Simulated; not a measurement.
All numbers below come from DFT PBE, scalar-relativistic, plane waves, PAW. All cells share a 420 eV cutoff and Γ-centred k meshes spaced at most about 0.3 Å⁻¹ (about 0.25 or finer for metals, 2π included). No spin polarisation.

Each guess is relaxed in cell and atoms at zero pressure, on a coarse mesh first where it starts far from rest and then on a converged one. The steps can't lower the symmetry of the start, but it can rise. Energies are static (0 K, no zero-point motion).

Two unrelaxed guesses for BiSb3O2:

A.

Space group P6/mmm (No. 191). a = 6.441 Å, b = 6.441 Å, c = 3.614 Å, α = 90.00°, β = 90.00°, γ = 120.00°
```
atom  site  symmetry       x       y       z
  Sb    3g       mmm  0.5000  0.0000  0.5000
  Bi    1a     6/mmm  0.0000  0.0000  0.0000
   O    2c      -6m2  0.3333  0.6667  0.0000
```

B.

Space group P6mm (No. 183). a = 6.048 Å, b = 6.048 Å, c = 4.467 Å, α = 90.00°, β = 90.00°, γ = 120.00°
```csv
atom,site,symmetry,x,y,z
Sb,3c,2mm,0.0000,0.5000,0.9950
Bi,1a,6mm,0.0000,0.0000,0.1926
O,2b,3m.,0.6667,0.3333,0.4961
```

Question: Do they relax into the same structure? If not, which is lower?

Answer: No. B ends lower, by 292 meV/atom. A: P6/mmm at 21.6 Å³/atom → P6/mmm at 20.9 Å³/atom; B: P6mm at 23.6 Å³/atom → P6/mmm at 25.0 Å³/atom. The shortest distance is 2.55 Å (Sb–O) in the end of A and 2.14 Å (Sb–O) in the end of B. End of A. Conventional cell: a = 6.484 Å, c = 3.451 Å. Around Sb lie 4 O at 2.55 Å, 4 Sb at 3.24 Å, 2 Sb at 3.45 Å and 4 Bi at 3.67 Å; around Bi lie 2 Bi at 3.45 Å, 12 Sb at 3.67 Å and 6 O at 3.74 Å; O has 6 Sb at 2.55 Å, 2 O at 3.45 Å, 3 O at 3.74 Å and 3 Bi at 3.74 Å. End of B. Conventional cell: a = 7.400 Å, c = 3.162 Å. Sb has 2 O at 2.14 Å; Bi has 2 Bi at 3.16 Å; O has 3 Sb at 2.14 Å.

Ends held by symmetry can be saddle points. These runs have no spin–orbit coupling, which can matter for Bi and Sb.
